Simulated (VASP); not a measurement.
A run of VASP 6.6.1 is set up as follows.

The input INCAR:

```
PREC = Accurate
ENCUT = 520
EDIFF = 1E-7
ISMEAR = 0
SIGMA = 0.1
LREAL = False
LASPH = True
NELM = 60
ALGO = Normal
ISIF = 3
LWAVE = False
LCHARG = False
GGA = PE
IBRION = 2
NSW = 80
EDIFFG = -0.002
PSTRESS = 450.0
```

File KPOINTS:

```
Automatic mesh
0
Gamma
  14 14 14
```

File POSCAR:

```
CdO                                     
1.0
    2.7426063267     -0.0000000000      0.0000000000
    0.0000000000      2.7426063267     -0.0000000000
    0.0000000000     -0.0000000000      2.7426063267
  Cd              O             
     1     1
Direct
     0.0000000000000000    0.0000000000000000    0.0000000000000000
     0.5000000000000000    0.5000000000000000    0.5000000000000000
```

Potentials or basis: VASP PAW PBE potentials, release 64 (Cd, O).

Run with:

```console
$ cat potpaw_PBE.64/Cd/POTCAR potpaw_PBE.64/O/POTCAR > POTCAR
$ mpirun -np 1 vasp_std > vasp.out
```

Question: What does it give for the relaxed volume?

Answer: 10.32 Å³/atom.

Question: Predict the band gap on the k mesh.

Answer: None (metal or under the smearing width).

Question: What does it give for the space group after relaxing (to 0.05 Å)?

Answer: Pm-3m (No. 221).

Step by step:
| step | energy change (eV) | largest force (eV/Å) | pressure (GPa) | volume (Å³) |
| --- | --- | --- | --- | --- |
| 1 | 0.0000 | 0.0000 | 45.15 | 20.63 |
| 2 | -0.0080 | 0.0000 | 44.70 | 20.66 |
| 3 | -0.0025 | 0.0000 | 45.01 | 20.64 |

Caveat: the cell is relaxed towards a set pressure, so the enthalpy falls and the energy may rise.

The PBE cell relaxation behind this (2 atoms in its input) took 35 s of wall time on one MPI rank of Intel Xeon Platinum 8259CL (Skylake/Cascade Lake). The host was shared, so the time is rough.
